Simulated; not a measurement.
**Migration barriers of anion vacancies in zincblende crystals**

Calculated with an electronic-structure code (density functional theory, PAW, plane waves); no spin–orbit coupling unless a column names it. Nudged elastic band with a climbing image, PBEsol, fixed supercells of 63 atoms, the single k point (¼, ¼, ¼) without its symmetry partners, no charge corrections. The last column is HSE06 on the PBEsol first end and highest image.

```tsv
crystal	atom that jumps	cell charge	moment (μB)	jump of the moving atom (Å)	barrier forward (eV)	barrier back (eV)	HSE06 forward (eV)
AlN	N	0	1.0	2.97	3.40	3.40	3.82
BAs	As	+3	0 (no spin)	3.32	3.34	3.34	–
MgS	S	+2	0 (no spin)	4.06	?	?	?
ZnO	O	0	0 (no spin)	3.09	2.19	2.19	–
```

Task: Estimate the barrier for the jump of S in MgS (anion vacancy, charge +2).

Result: The run gave 1.16 eV forward and 1.16 eV back, HSE06 1.33 eV forward.

Task: With an assumed attempt frequency of 10¹³ per second, and taking the larger of each row's two barriers, how often does the easiest jump occur at 300 K and at 1000 K?

Result: S in MgS (q = +2), 1.16 eV: 10¹³·exp(−1.16/0.02585) ≈ 3e-07 and 10¹³·exp(−1.16/0.08617) ≈ 1e+07 per second.

Each band follows one chosen jump, which needn't be the easiest path. The one k point singles out an axis, so ends can be distorted along it. These are migration barriers alone; diffusion also needs the defect to form.

Sulfur in MgS has by far the lowest barrier, 1.16 eV, although its jump is the longest, so hop length doesn't set the order. The likely reason is weak, largely ionic bonding in an open lattice, together with a doubly charged anion vacancy whose cation-derived level is formally empty, leaving no trapped electrons to be displaced at the saddle point. In neutral AlN and ZnO such electrons remain, and AlN also has strong bonds to a trivalent cation. Positive charge alone doesn't ensure mobility: BAs stays at 3.34 eV, as expected where a jump must break directional covalent bonds. Since charge and host change together, the two influences can't be separated here.

On the PBEsol barrier, the MgS vacancy is nearly immobile at 300 K but hops rapidly at 1000 K. The higher HSE06 barrier would slow the room-temperature rate by orders of magnitude, and the hot rate far less. None of this carries over to rocksalt MgS, the stable polymorph, where anion coordination and the jump path differ.

Cost: 4 timed runs behind this (inputs of 63 atoms) took 26 to 55 s of wall time each, on one NVIDIA GB200 or GB300 GPU, with 8 threads of Arm Neoverse V2. Launch command of the longest: `dft run in.yaml --threads 8 --pin off --max-ram 118750MiB --runs-dir r --events-out ev --progress --plain --backend cuda --devices 0,`. The machines were shared, so the times are rough. The program was a development build.
